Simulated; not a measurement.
**TiTe under changes of volume**

One of the cells (23.938 Å³/atom); the others are scaled copies at fixed shape and fractional positions:

```xyz
2
Lattice="3.6311 0.0000 0.0000 0.0000 3.6311 0.0000 0.0000 0.0000 3.6311" Properties=species:S:1:pos:R:3 pbc="T T T"
Ti    0.0000    0.0000    0.0000
Te    1.8155    1.8155    1.8155
```

The cell comes from a database or a generator and needn't be the stable form of this composition.

```yaml
Program: an electronic-structure code
Functional: PBE
Potentials_or_basis: all-electron LAPW, scalar-relativistic
Cutoff: 198 eV (chosen from the basis error)
Basis_error_allowed: 0.0005 eV/atom
k_mesh: 7 × 7 × 7
Occupations: fermi-dirac, width 0.05 eV
Spin: no spin polarisation
```

```csv
volume (Å³/atom),energy over the lowest point (meV/atom),pressure (GPa)
22.501,0.00,-8.2
22.980,26.11,-9.3
23.459,?,?
23.938,87.19,-11.1
24.416,121.41,-11.8
24.895,157.65,-12.4
25.374,195.63,-12.9
```

Q: What does the run at 23.459 Å³/atom give?

A: Energy over the lowest point 55.31 meV/atom; pressure -10.2 GPa.

Worked out: A Birch-Murnaghan fit of order 3 (a polynomial in V^(-2/3)) to the other rows has no minimum within the range. It gives 55.30 meV/atom at 23.459 Å³/atom, against the run's 55.31, and -dE/dV = -10.2 GPa, against -10.2.

Energies are extrapolated to zero smearing.

Time and hardware: 7 timed runs behind this (PBE single point; inputs of 2 atoms) needed 10 to 11 s of wall time each (median 10 s), on one thread of Arm Neoverse N1. Launch command: `dft run input.yaml --threads 1 --pin off --max-ram 3072MiB --backend cpu --events-out ev --progress --plain --runs-dir out`. The hosts were shared, and the program was a development build.
